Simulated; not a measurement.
AgI (CsCl type), DFT, PBEsol, all-electron LAPW, scalar-relativistic, on 2 threads of Arm Neoverse V1 (shared host).

Command: `dft run input.yaml --threads 2 --pin off --max-ram 5120MiB --backend cpu --events-out ev --progress --plain --runs-dir out`

```yaml
crystal:
  lattice:
    - [3.7415050788, 0.0, 0.0]
    - [0.0, 3.7415050788, 0.0]
    - [0.0, 0.0, 3.7415050788]
  atoms:
    - { symbol: Ag, position: [0.0, 0.0, 0.0] }
    - { symbol: I, position: [0.5, 0.5, 0.5] }
kpoints:
  mp_grid: { grid: [12, 12, 12] }
scf:
  occupations: { method: fermi_dirac, width: 0.05 }
hamiltonian:
  xc: pbesol
  pseudopotentials: { kind: all_electron, lapw: { basis_error: 0.0005 } }
output:
  forces: true
  stress: true
  eigenvalues: true
relax:
  f_tol: 0.005
  max_steps: 12
  cell: { p_target: -0.06, stress_tol: 0.03 }
```

(1) How large is the problem that the program sets up?

(2) About how long does it take?

Results:

(1) 84 irreducible k-points, 341 plane waves at Γ, 27 bands.

(2) 16 s of wall time for 10 SCF iterations over 1 geometries. Times on shared machines scatter by tens of per cent.
